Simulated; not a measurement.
# CuPb: reading a single point

```
CELL_PARAMETERS angstrom
6.66972 3.31051 0.06417
0.00748 6.60608 -0.02052
0.07444 -0.02052 6.72666
ATOMIC_POSITIONS crystal
Cu 0.03808 0.00041 0.01062
Cu 0.00224 0.98093 0.49435
Cu 0.01891 0.48962 0.98968
Cu 0.98729 0.50040 0.49214
Cu 0.49616 0.22851 0.00180
Cu 0.50531 0.21806 0.49608
Cu 0.54006 0.72517 0.00756
Cu 0.49816 0.74668 0.50692
Pb 0.26653 0.10635 0.26274
Pb 0.25602 0.11735 0.75548
Pb 0.25576 0.60749 0.23911
Pb 0.27669 0.59438 0.72379
Pb 0.73783 0.40985 0.23900
Pb 0.77212 0.37342 0.74460
Pb 0.73316 0.87873 0.24695
Pb 0.77455 0.86193 0.76687
```

Single point with r2SCAN, collinear spin. Cutoff 500 eV, PAW datasets, 3×3×3 (shifted by 0.5, 0, 0 steps) k mesh, fermi-dirac filling (width 0.1 eV).

The state carries no moments; the state need not be the lowest.

Question: Which atom feels the largest force, and which way?

Answer: The largest is on Pb13: 2.11 eV/Å, components (0.99, -1.74, 0.67). It makes 157° with the line to a nearest neighbour, Cu7 at 2.51 Å, pointing away from it.

Question: Metal or insulator?

Answer: It is a metal, with about 4.3 states/eV a cell as the mean within 0.25 eV of the Fermi level, mostly Pb p (48 %), Pb s (19 %) and Cu s (16 %).

Question: Which element gives electrons and which takes them?

Answer: Bader charges in e: Cu -0.08 to -0.02, Pb +0.06. In the mean Pb gives up most and Cu takes most.

Question: Describe some of the short contacts.

Answer: Cu–Pb at 2.51 Å: least valence density 0.41 e/Å³ and ELF 0.28 there. Pb–Pb at 3.08 Å: least valence density 0.22 e/Å³ and ELF 0.22 there. Cu–Cu at 3.14 Å: least valence density 0.14 e/Å³ and ELF 0.24 there. These are pseudo-fields; inside the PAW spheres they differ from the all-electron ones.

Question: Is the cell too large or too small?

Answer: The pressure is 10.9 GPa (compression positive), so with the atoms held at these fractions the cell would first expand; the forces are large, so a full relaxation may end otherwise.

Origin: a cell with some sites substituted, so it need not be a known compound. Caveats: the k mesh is coarse if the cell is a metal; atoms or cell far from equilibrium.

Run time: the run behind this (16 atoms in its input) took 11 min of wall time on 2 threads (processor not recorded). The program was a development build.
